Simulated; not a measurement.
Input and command of a plane-wave DFT calculation:

```yaml
crystal:
  lattice:
    - [1.5249823354, 0.8804489619, 5.0673483308]
    - [-1.5249823354, 0.8804489619, 5.0673483308]
    - [0.0, -1.7608979237, 5.0673483308]
  atoms:
    - { symbol: Sc, position: [0.0, 0.0, 0.0] }
    - { symbol: Ta, position: [0.5, 0.5, 0.5] }
basis:
  ecutwfc: 420
kpoints:
  mp_grid: { grid: [24, 24, 24] }
hamiltonian:
  xc: pbe
scf:
  occupations: { method: gaussian, width: 0.1 }
output:
  forces: true
  stress: true
  eigenvalues: true
relax:
  adjacent_minimum: "off"
  f_tol: 0.01
  max_steps: 80
  cell: { stress_tol: 0.05 }
```

```bash
dft run input.yaml --threads 1 --pin off --max-ram 2560MiB --backend cpu --events-out ev --progress --plain --runs-dir out
```

Processor: Arm Neoverse V2, 1 thread, on a host shared with other jobs.

Question: How long does it run, and how much memory does it take?

Answer: About 3.3 min on 1 thread of Arm Neoverse V2 (shared host), peak memory 1 GiB. It solves 16 bands at 1313 k points (the mesh reduced by the symmetry that the task leaves, which can be less than the crystal's) with about 791 plane waves (on the last cell), in 31 SCF iterations over 5 ionic steps.
